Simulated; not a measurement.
# Two states of VO2

```
CELL_PARAMETERS angstrom
4.63137 0.00000 0.00000
0.00000 4.63137 0.00000
0.00000 0.00000 3.04444
ATOMIC_POSITIONS crystal
V 0.00000 0.00000 0.00000
V 0.50000 0.50000 0.50000
O 0.30400 0.30400 0.00000
O 0.69600 0.69600 0.00000
O 0.80400 0.19600 0.50000
O 0.19600 0.80400 0.50000
```

Method: PBE, with U_eff = 1.67 eV on V d (all-electron-ortho-atomic projectors); PAW, plane waves to 420 eV, 5×5×8 Γ-centred mesh, gaussian occupations (width 0.0753 eV), atoms fixed.

State A: V1 up, V2 down (collinear spin). State B: V1 up, V2 up (collinear spin).

Question: Compare the two self-consistent states.

Answer: State B is lower by 7.6 meV an atom at zero smearing.

```
state  free energy (meV/atom)  largest moment in a small sphere (μB)  net moment (μB/cell)  gap on mesh (eV)  pressure (GPa)  largest force (eV/Å)
    A                     7.6                                   0.83                  0.00              0.57           -14.4                  0.24
    B                     0.0                                   0.91                  2.00              0.32           -14.3                  0.23
```

Origin: a known structure type with other elements, at an estimated volume, so it need not be a known compound. Caveats: atoms or cell far from equilibrium; an odd or shifted mesh can miss the band edges, so this level's true gap may be smaller.

Cost: of two timed runs behind this (inputs of 6 atoms), the shorter needed 63 s of wall time and the longer 69 s, on one thread (processor not recorded). The program was a development build.
